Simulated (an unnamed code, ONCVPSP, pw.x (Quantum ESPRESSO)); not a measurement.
# pw.x on fcc W: one setting changed

Potential: optimised norm-conserving Vanderbilt (ONCV), ONCVPSP 4.0.1, LDA (Perdew-Wang 92); core [Kr] 4d10 4f14, reference 5s2 5p6 5d4 6s1.75 6p0.25; waves: 5s+6s: rc 1.75 bohr, ncon 4, nbas 8, qcut 8.5 1/bohr, 2 projectors; 5p+6p: rc 2.00 bohr, ncon 3, nbas 7, qcut 5.4 1/bohr, 2 projectors; 5d: rc 2.45 bohr, ncon 4, nbas 8, qcut 7 1/bohr, 2 projectors, debl 2.7 Ha; local part: polynomial inside 1.25 bohr (lpopt 5, dvloc0 0 Ha); core correction: Teter function, fcfact 5.5, rcfact 1.35.

The reference run (k-mesh 14³, cutoffs 65/260 Ry, Fermi–Dirac 0.01 Ry, mixing_beta 0.4, conv_thr 1e-9, no spin) gives -4.13 GPa at 15.687 Å³/atom, where all-electron LAPW gives 0.24 GPa. This run, with its own iteration cap, changes tot_charge to -2, a wrong or extreme entry chosen on purpose.

```
&control
  calculation='scf', prefix='x', pseudo_dir='./', outdir='./tmp', tstress=.true., disk_io='none'
/
&system
  ibrav=0, nat=1, ntyp=1, ecutwfc=65, ecutrho=260, nbnd=15,
  occupations='smearing', smearing='fd', degauss=0.01, tot_charge=-2
/
&electrons
  conv_thr=1e-09, mixing_beta=0.4, electron_maxstep=70
/
ATOMIC_SPECIES
W 1.0 W.UPF
CELL_PARAMETERS angstrom
  0.00000000 1.98687235 1.98687235
  1.98687235 0.00000000 1.98687235
  1.98687235 1.98687235 0.00000000
ATOMIC_POSITIONS crystal
W 0.0000 0.0000 0.0000
K_POINTS automatic
14 14 14 0 0 0
```

```bash
pw.x < W.scf.in > W.scf.out
```

Task: How does the run end?

Result: It converges in 9 iterations; the free energy moves by +45.81 eV/atom and the pressure by +527.21 GPa. The cell is charged against a uniform background, so energy and pressure depend on the zero of the potential and are not those of the crystal.

```
Message from routine setup:
     using ibrav=0 with symmetry is DISCOURAGED, use correct ibrav instead
     lattice parameter (alat)  =       5.3099  a.u.
     unit-cell volume          =     105.8611 (a.u.)^3
     number of electrons       =        16.00
     number of Kohn-Sham states=           15
     kinetic-energy cutoff     =      65.0000  Ry
     charge density cutoff     =     260.0000  Ry
     scf convergence threshold =      1.0E-09
     Exchange-correlation= SLA  PW   NOGX NOGC
     number of k points=   104  Fermi-Dirac smearing, width (Ry)=  0.0100
     iteration #  1     ecut=    65.00 Ry     beta= 0.40
     total energy              =    -149.91421365 Ry
     estimated scf accuracy    <       1.12198949 Ry
     iteration #  2     ecut=    65.00 Ry     beta= 0.40
     total energy              =    -149.97387878 Ry
     estimated scf accuracy    <       0.09028729 Ry
     iteration #  3     ecut=    65.00 Ry     beta= 0.40
     total energy              =    -149.99743921 Ry
     estimated scf accuracy    <       0.00045893 Ry
     [... 3 iterations left out ...]
     iteration #  7     ecut=    65.00 Ry     beta= 0.40
     total energy              =    -149.99755790 Ry
     estimated scf accuracy    <          5.1E-09 Ry
     iteration #  8     ecut=    65.00 Ry     beta= 0.40
     total energy              =    -149.99755790 Ry
     estimated scf accuracy    <          1.2E-09 Ry
     iteration #  9     ecut=    65.00 Ry     beta= 0.40
     the Fermi energy is    24.1011 ev
!    total energy              =    -149.99755790 Ry
     estimated scf accuracy    <          8.6E-12 Ry
     smearing contrib. (-TS)   =      -0.00301630 Ry
     The total energy is F=E-TS. E is the sum of the following terms:
     one-electron contribution =     -11.03227275 Ry
     hartree contribution      =      17.36176481 Ry
     xc contribution           =     -36.65452221 Ry
     ewald contribution        =    -119.66951145 Ry
     convergence has been achieved in   9 iterations
          total   stress  (Ry/bohr**3)                   (kbar)     P=     5230.82
     Message from routine punch:
     Nothing written, as per user request (disk_io='none')
```

The run took about 38 s on one core of a shared host (Intel(R) Xeon(R) Processor @ 2.60GHz, 24 threads, 31 GiB, load 12).

The version of Quantum ESPRESSO was 7.5.
